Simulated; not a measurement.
## TiO single point

input.yaml

```yaml
crystal:
  lattice:
    - [0.0, 2.23781335, 2.23781335]
    - [2.23781335, 0.0, 2.23781335]
    - [2.23781335, 2.23781335, 0.0]
  atoms:
    - { symbol: Ti, position: [0.0, 0.0, 0.0], spin: -0.7 }
    - { symbol: O, position: [0.5, 0.5, 0.5], spin: 0.6 }
  symmetry: { detect: false, time_reversal: true }
kpoints:
  mp_grid: { grid: [9, 9, 9], shift: [0, 0, 0] }
  band_path:
    path:
      - [0.0, 0.0, 0.0]
      - [0.5, 0.0, 0.5]
      - [0.625, 0.25, 0.625]
      - [0.375, 0.375, 0.75]
      - [0.0, 0.0, 0.0]
      - [0.5, 0.5, 0.5]
      - [0.5, 0.25, 0.75]
      - [0.5, 0.0, 0.5]
    npoints: 8
magnetization:
  spin_polarized: true
scf:
  occupations: { method: gaussian, width: 0.0566 }
  lower_state_search: "off"
  max_iter: 200
hamiltonian:
  pseudopotentials: { kind: paw }
  xc: r2scan
  hubbard:
    projectors: all-electron-ortho-atomic
    sites: [{ species: Ti, l: d, u_eff: 3.6 }]
basis:
  ecutwfc: 500
  fft_grid_basis: typed
output:
  forces: true
  stress: true
  eigenvalues: true
  bader: true
  populations: true
  elf: true
  write_potential: true
  volumetric_format: npy
  dos:
    e_range: [-12, 8]
    de: 0.05
    projected: { site_lists: { O: [O], Ti: [Ti] } }
checkpoint:
  read: saved_state
```

The run starts from an earlier solution of this cell. Magnetic state (reached from a saved solution, and it need not be the lowest): Ti1 down.

Excerpt of what it printed:

```
SCF iter   1: F=-3073.3505 eV  Δρ=8.71e-3  dr2=1.01e-3  dr2_τ=2.00e-3  dr2_m=4.94e-3  M=-2.000 μB ∫|m|=2.007 μB
SCF iter   2: F=-3073.3567 eV  Δρ=6.24e-3  dr2=4.90e-4  dr2_τ=1.19e-3  dr2_m=2.56e-3  M=-2.000 μB ∫|m|=2.007 μB  κ⁻¹=1.0e0(r=1)
SCF iter   3: F=-3073.3578 eV  Δρ=3.38e-3  dr2=7.45e-5  dr2_τ=3.85e-4  dr2_m=1.19e-3  M=-2.000 μB ∫|m|=2.007 μB  κ⁻¹=3.0e-1(r=2)
SCF iter   4: F=-3073.3586 eV  Δρ=2.80e-4  dr2=1.03e-5  dr2_τ=1.80e-6  dr2_m=3.49e-6  M=-2.000 μB ∫|m|=2.007 μB  κ⁻¹=1.7e-2(r=3)
SCF iter   5: F=-3073.3586 eV  Δρ=1.99e-4  dr2=4.24e-6  dr2_τ=6.25e-7  dr2_m=1.90e-6  M=-2.000 μB ∫|m|=2.007 μB  κ⁻¹=5.2e-3(r=4)
SCF iter   6: F=-3073.3586 eV  Δρ=4.76e-5  dr2=5.00e-7  dr2_τ=1.87e-8  dr2_m=6.15e-8  M=-2.000 μB ∫|m|=2.007 μB
SCF iter   7: F=-3073.3586 eV  Δρ=2.16e-5  dr2=1.60e-7  dr2_τ=9.61e-9  dr2_m=6.00e-9  M=-2.000 μB ∫|m|=2.007 μB  κ⁻¹=1.0e0(r=1)
SCF iter   8: F=-3073.3586 eV  Δρ=1.29e-5  dr2=4.86e-8  dr2_τ=1.99e-9  dr2_m=1.10e-9  M=-2.000 μB ∫|m|=2.007 μB  κ⁻¹=2.1e-1(r=2)
SCF iter   9: F=-3073.3586 eV  Δρ=7.48e-6  dr2=1.60e-8  dr2_τ=2.48e-10  dr2_m=4.26e-10  M=-2.000 μB ∫|m|=2.007 μB
Magnetization: -2.0000 μB (8.0000 up, 10.0000 down)
Absolute magnetization: 2.0035 μB (∫|ρ↑−ρ↓|, with the PAW one-centre terms)
Spin contamination: 0.0028 ħ² per cell (⟨S²⟩ above its minimum at these occupations)
Per-site moments (μB) at R_I (Å): [(-1.4450, 0.9231), (-0.0657, 0.9231)]
Free energy (F): -3073.3586 eV
Harris-Foulkes:  -3073.3586 eV  (|F-HF|=5.91e-8)
Internal energy: -3073.3586 eV  (E = F + TS)
E sigma→0 (E₀):  -3073.3586 eV
Fermi energy:    14.3867 eV
--- Per-component energies (eV) ---
  E_band       = -144.9251
  E_kinetic    = 452.5592
  E_local      = -1029.5914  (includes V_loc(G=0)·N_el)
  E_nonlocal   = 61.3681
  E_hartree    = 409.3764
  E_xc         = -167.4393
  E_vxc        = -239.5059  (∫ρ·V_xc dr)
  E_hubbard    = 1.1300  (on-site DFT+U / exact-exchange correction)
  E_vhub       = -2.4481  (the Hubbard potential's part of the band-sum identity)
  E_paw        = -1220.4434  (= ΣΔE_a)
  E_vpaw       = -221.8810  (= ΣTr[D̂ρ^β])
  E_aug_tail   = 0.0010  (compensation charges beyond the density's cutoff)
  E_vtau       = 15.8227  (kinetic-family band-sum trace: ∫τ·v_τ [+ j·A + Jᵃ·Aᵃ] dr)
  E_ewald      = -1580.0340
  E_core_change = -0.2854  (= ΣΔE_core)
  E_smearing   =  0.0000  (= −TS)
--- Stress (GPa, compression-positive) ---
        6.1589      -0.5403       0.5398
       -0.5402       6.1538       0.5399
        0.5396       0.5400       6.1589
  P = ⅓ Tr σ = 6.1572 GPa (61.572 kbar)
--- Löwdin populations: 2 sites ---
  site symbol       q [e]    m [muB]
     0     Ti     10.9775    -1.9454
     1      O      6.9466    -0.0461
  spilling = 0.0042 (of n_electrons = 18.0000)
--- Bader charges: 2 sites ---
  site symbol  charge [e]  shift [e]    m [muB]
     0     Ti      1.5533     0.0012    -1.7786
     1      O     -1.5533     0.0012    -0.2214
```

Origin: a known structure type with other elements, at an estimated volume, so it need not be a known compound.

Run time: the run behind this (2 atoms in its input) took 87 s on one thread (processor not recorded). The program was a development build.
